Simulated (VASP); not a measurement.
# ZrC: parallel tempering

ZrC, Fm-3m (no. 225), 8 atoms in the cell. PBE, parallel tempering; PAW potentials Zr_sv, C (PBE set).

Ensemble: parallel tempering; Temperatures (K): 500, 550, 605, 666; Steps between swap attempts: 5.

## Input

01/INCAR:
```
GGA = PE
PREC = Normal
ENCUT = 400
EDIFF = 1e-05
NELMIN = 4
NELM = 60
ALGO = Fast
LREAL = Auto
LASPH = .TRUE.
ISMEAR = -1
SIGMA = 0.065
ISYM = 0
LWAVE = .FALSE.
LCHARG = .FALSE.
IBRION = 0
NSW = 223
POTIM = 1.0
ISIF = 2
RANDOM_SEED = 176462 0 0
MDALGO = 1
ANDERSEN_PROB = 0.1
IMAGES = 4
LTEMPER = .TRUE.
NTEMPER = 5
TEBEG = 500
TEEND = 500
```

02/INCAR:
```
GGA = PE
PREC = Normal
ENCUT = 400
EDIFF = 1e-05
NELMIN = 4
NELM = 60
ALGO = Fast
LREAL = Auto
LASPH = .TRUE.
ISMEAR = -1
SIGMA = 0.065
ISYM = 0
LWAVE = .FALSE.
LCHARG = .FALSE.
IBRION = 0
NSW = 223
POTIM = 1.0
ISIF = 2
RANDOM_SEED = 176463 0 0
MDALGO = 1
ANDERSEN_PROB = 0.1
IMAGES = 4
LTEMPER = .TRUE.
NTEMPER = 5
TEBEG = 550
TEEND = 550
```

03/INCAR:
```
GGA = PE
PREC = Normal
ENCUT = 400
EDIFF = 1e-05
NELMIN = 4
NELM = 60
ALGO = Fast
LREAL = Auto
LASPH = .TRUE.
ISMEAR = -1
SIGMA = 0.065
ISYM = 0
LWAVE = .FALSE.
LCHARG = .FALSE.
IBRION = 0
NSW = 223
POTIM = 1.0
ISIF = 2
RANDOM_SEED = 176464 0 0
MDALGO = 1
ANDERSEN_PROB = 0.1
IMAGES = 4
LTEMPER = .TRUE.
NTEMPER = 5
TEBEG = 605
TEEND = 605
```

04/INCAR:
```
GGA = PE
PREC = Normal
ENCUT = 400
EDIFF = 1e-05
NELMIN = 4
NELM = 60
ALGO = Fast
LREAL = Auto
LASPH = .TRUE.
ISMEAR = -1
SIGMA = 0.065
ISYM = 0
LWAVE = .FALSE.
LCHARG = .FALSE.
IBRION = 0
NSW = 223
POTIM = 1.0
ISIF = 2
RANDOM_SEED = 176465 0 0
MDALGO = 1
ANDERSEN_PROB = 0.1
IMAGES = 4
LTEMPER = .TRUE.
NTEMPER = 5
TEBEG = 666
TEEND = 666
```

INCAR:
```
SYSTEM = ZrC
ALGO = Fast
ANDERSEN_PROB = 0.1
EDIFF = 1E-5
ENCUT = 400
GGA = PE
IBRION = 0
IMAGES = 4
ISIF = 2
ISMEAR = -1
ISYM = 0
LASPH = .True.
LCHARG = .False.
LREAL = Auto
LTEMPER = .True.
LWAVE = .False.
MDALGO = 1
NELM = 60
NELMIN = 4
NSW = 223
NTEMPER = 5
POTIM = 1.0
PREC = Normal
RANDOM_SEED = 176462 0 0
SIGMA = 0.065
TEBEG = 500
TEEND = 500
```

KPOINTS:
```
k-points
0
Monkhorst-Pack
  2 2 2
```

01/POSCAR:
```
ZrC
1.0
    4.7300000000      0.0000000000      0.0000000000
    0.0000000000      4.7300000000      0.0000000000
    0.0000000000      0.0000000000      4.7300000000
Zr C
4 4
Direct
    0.5000000000      0.0000000000      0.0000000000
    0.5000000000      0.5000000000      0.5000000000
    0.0000000000      0.0000000000      0.5000000000
    0.0000000000      0.5000000000      0.0000000000
    0.0000000000      0.0000000000      0.0000000000
    0.0000000000      0.5000000000      0.5000000000
    0.5000000000      0.0000000000      0.5000000000
    0.5000000000      0.5000000000      0.0000000000
```

02/POSCAR:
```
ZrC
1.0
    4.7300000000      0.0000000000      0.0000000000
    0.0000000000      4.7300000000      0.0000000000
    0.0000000000      0.0000000000      4.7300000000
Zr C
4 4
Direct
    0.5000000000      0.0000000000      0.0000000000
    0.5000000000      0.5000000000      0.5000000000
    0.0000000000      0.0000000000      0.5000000000
    0.0000000000      0.5000000000      0.0000000000
    0.0000000000      0.0000000000      0.0000000000
    0.0000000000      0.5000000000      0.5000000000
    0.5000000000      0.0000000000      0.5000000000
    0.5000000000      0.5000000000      0.0000000000
```

03/POSCAR:
```
ZrC
1.0
    4.7300000000      0.0000000000      0.0000000000
    0.0000000000      4.7300000000      0.0000000000
    0.0000000000      0.0000000000      4.7300000000
Zr C
4 4
Direct
    0.5000000000      0.0000000000      0.0000000000
    0.5000000000      0.5000000000      0.5000000000
    0.0000000000      0.0000000000      0.5000000000
    0.0000000000      0.5000000000      0.0000000000
    0.0000000000      0.0000000000      0.0000000000
    0.0000000000      0.5000000000      0.5000000000
    0.5000000000      0.0000000000      0.5000000000
    0.5000000000      0.5000000000      0.0000000000
```

04/POSCAR:
```
ZrC
1.0
    4.7300000000      0.0000000000      0.0000000000
    0.0000000000      4.7300000000      0.0000000000
    0.0000000000      0.0000000000      4.7300000000
Zr C
4 4
Direct
    0.5000000000      0.0000000000      0.0000000000
    0.5000000000      0.5000000000      0.5000000000
    0.0000000000      0.0000000000      0.5000000000
    0.0000000000      0.5000000000      0.0000000000
    0.0000000000      0.0000000000      0.0000000000
    0.0000000000      0.5000000000      0.5000000000
    0.5000000000      0.0000000000      0.5000000000
    0.5000000000      0.5000000000      0.0000000000
```

Commands:
```
cat potpaw_PBE.64/Zr_sv/POTCAR potpaw_PBE.64/C/POTCAR > POTCAR
mpirun -np 4 vasp_std > vasp.out
```

## Result

Mean potential energy by target temperature, over all images (they swap their temperatures):

| Target temperature (K) | Mean potential energy (eV/atom) |
|---|---|
| 500 | -9.7516 |
| 550 | -9.7425 |
| 605 | -9.7324 |
| 666 | -9.7070 |

01/OSZICAR:
```
N       E                     dE             d eps       ncg     rms          rms(c)
DAV:   1     0.505425329656E+03    0.50543E+03   -0.29528E+04   304   0.139E+03
DAV:   2    -0.469451533491E+02   -0.55237E+03   -0.53789E+03   378   0.422E+02
DAV:   3    -0.900476566141E+02   -0.43103E+02   -0.42711E+02   472   0.954E+01
DAV:   4    -0.924883961958E+02   -0.24407E+01   -0.24376E+01   442   0.219E+01
DAV:   5    -0.925740658292E+02   -0.85670E-01   -0.85668E-01   422   0.369E+00    0.396E+01
RMM:   6    -0.776674831746E+02    0.14907E+02   -0.81513E+01   342   0.287E+01    0.174E+01
RMM:   7    -0.784148590395E+02   -0.74738E+00   -0.10223E+01   384   0.112E+01    0.765E+00
RMM:   8    -0.783826769695E+02    0.32182E-01   -0.13959E+00   393   0.478E+00    0.213E+00
RMM:   9    -0.784067583067E+02   -0.24081E-01   -0.53307E-01   416   0.255E+00    0.927E-01
RMM:  10    -0.784237003502E+02   -0.16942E-01   -0.16453E-01   464   0.131E+00    0.562E-01
RMM:  11    -0.784244022660E+02   -0.70192E-03   -0.43555E-02   432   0.831E-01    0.308E-01
RMM:  12    -0.784253844862E+02   -0.98222E-03   -0.15479E-02   448   0.464E-01    0.105E-01
[... left out ...]
    206 T=   422. E= -.77488626E+02 F= -.77870635E+02 E0= -.77870635E+02  EK= 0.38201E+00 SP= 0.00E+00 SK= 0.00E+00
    222 T=   421. E= -.77367374E+02 F= -.77748243E+02 E0= -.77748243E+02  EK= 0.38087E+00 SP= 0.00E+00 SK= 0.00E+00
[... last step whole ...]
       N       E                     dE             d eps       ncg     rms          rms(c)
DAV:   1    -0.777279008198E+02    0.20337E-01   -0.40277E-04   536   0.138E+00    0.229E-02
RMM:   2    -0.777279142975E+02   -0.13478E-04   -0.17721E-04   272   0.780E-02    0.107E-02
RMM:   3    -0.777279161105E+02   -0.18130E-05   -0.23995E-05   227   0.215E-02    0.607E-03
RMM:   4    -0.777279161929E+02   -0.82397E-07   -0.23882E-06   160   0.834E-03
    223 T=   398. E= -.77367361E+02 F= -.77727916E+02 E0= -.77727916E+02  EK= 0.36056E+00 SP= 0.00E+00 SK= 0.00E+00
```

Limits: 223 fs of 8 atoms are too short for converged averages; the cell is only 4.7 Å across, so each atom moves in step with near copies of itself.

VASP 6.6.1 took 1041 s on 4 cores (Intel Xeon 6975P-C (Granite Rapids)), a shared host.
